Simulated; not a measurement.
# CoS: the effect of Hubbard term

The system is CoS.

```
Co S
1.0
     3.45552    0.00000    0.00000
    -1.72776    2.99257    0.00000
     0.00000    0.00000    6.74484
Co S
2 2
Direct
  0.00000 0.00000 0.00000
  0.00000 0.00000 0.50000
  0.66667 0.33333 0.25000
  0.66667 0.33333 0.75000
```

Measurements of this composition are mostly on another form, of space group No. 194.

The cell isn't the ideal one: another cell of the same crystal, with 4 atoms.

Alike in all runs:

| Quantity | Value |
| --- | --- |
| Program | unnamed code |
| Task | density of states |
| Functional | PBE |
| Potentials or basis | built-in PAW |
| Cutoff | 420 eV (not typed: the program's choice for these potentials) |
| k mesh | 9 × 9 × 4 |
| Occupations | fermi-dirac, width 0.05 eV |
| Spin | collinear spin, antiferromagnetic start |
| Starting moments | [2.0, -2.0, 0.0, 0.0] μB |
| Hubbard projectors | ortho-atomic (the default) |
| Double counting | fll (the default) |

```tsv
Hubbard term	pressure (GPa)	largest force (eV/Å)
none	?	?
Co d U = 2 eV	-9.6	0.17
Co d U = 3 eV	-7.8	0.09
```

Question: What does the run with Hubbard term none give?

Answer: Pressure -15.2 GPa; largest force 0.03 eV/Å.

Caveats: the magnetic or orbital state may not be the lowest (some runs).

Time and hardware: 3 timed runs behind this (inputs of 4 atoms) took 70 s to 2.9 min of wall time each, on 2 threads of AMD EPYC 9R45 (Zen 5). Launch command: `dft run input.yaml --threads 2 --pin off --max-ram 5632MiB --backend cpu --events-out ev --progress --plain --runs-dir out`. The hosts were shared, so the times are rough. The program was a development build.
